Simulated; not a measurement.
The calculation used an electronic-structure code, DFT PBE, scalar-relativistic, plane waves, PAW. All cells share a 420 eV cutoff and Γ-centred k meshes spaced at most about 0.3 Å⁻¹ (about 0.25 or finer for metals, 2π included). No spin polarisation in the final relaxations.

Temperature and zero-point effects are left out.

Two forms of Zn2CdSe3 were relaxed alike.

A.

```yaml
crystal:
  lattice:
    - [2.84457, -5.90449, 0.00000]
    - [2.84457, 5.90449, 0.00000]
    - [0.00000, 0.00000, 4.16740]
  atoms:
    - { symbol: Zn, position: [0.64133, 0.35867, 0.50000] }
    - { symbol: Zn, position: [0.35867, 0.64133, 0.50000] }
    - { symbol: Cd, position: [0.00000, 0.00000, 0.00000] }
    - { symbol: Se, position: [0.50000, 0.50000, 0.00000] }
    - { symbol: Se, position: [0.84690, 0.15310, 0.50000] }
    - { symbol: Se, position: [0.15310, 0.84690, 0.50000] }
```

B.

```yaml
crystal:
  lattice:
    - [-2.72098, 2.72098, 5.21431]
    - [2.72098, -2.72098, 5.21431]
    - [2.72098, 2.72098, -5.21431]
  atoms:
    - { symbol: Zn, position: [0.50000, 0.00000, 0.50000] }
    - { symbol: Zn, position: [0.00000, 0.50000, 0.50000] }
    - { symbol: Cd, position: [0.00000, 0.00000, 0.00000] }
    - { symbol: Se, position: [0.75576, 0.75576, 0.00000] }
    - { symbol: Se, position: [0.24424, 0.24424, 0.00000] }
    - { symbol: Se, position: [0.50000, 0.50000, 0.00000] }
```

Question: Which is lower in energy, and by how much?

Answer: A is lower, by 0.69 eV/atom. A has space group Cmmm (No. 65), 23.3 Å³/atom and no gap on its mesh; B has space group I4/mmm (No. 139), 25.7 Å³/atom and no gap. Counting Se atoms around Cd and Zn (those within 1.25 times the shortest such distance or 1.15 times the sum of covalent radii, 1.27 where that leaves under three; a plus sign parts nearer from farther groups), A has Zn 1+4, Cd 6 and B has Zn 2, Cd 2. The denser one is the lower, and pressure would at first widen the difference. In A, Zn is surrounded by 1 Se at 2.43 Å, 2 Se at 2.67 Å and 2 Se at 2.85 Å; around Cd lie 6 Se at 2.76–2.84 Å; around Se on a site of symmetry mmm lie 4 Zn at 2.67 Å and 2 Cd at 2.84 Å; 1 more site not described. In B, Zn has 2 Cd at 2.72 Å and 2 Se at 2.72 Å; around Cd lie 2 Se at 2.55 Å and 4 Zn at 2.72 Å; around Se on a site of symmetry 4mm lie 1 Cd at 2.55 Å and 1 Se at 2.67 Å; 1 more site not described. Both come from invented guesses.

The zero gap of Cmmm may come from the functional, which often closes small gaps. A magnetic state wasn't ruled out in cells without spin, among them I4/mmm. Cells relaxed within their symmetry can be saddle points.

Of two of the runs behind this (PBE cell relaxation; inputs of 6 atoms), the shorter took 4.6 min of wall time and the longer 6.4 min, on one thread of Arm Neoverse V1. Launch command: `dft run input.yaml --threads 1 --pin off --max-ram 2560MiB --backend cpu --events-out ev --progress --plain --runs-dir out`. The hosts were shared with other jobs. The program was a development build.
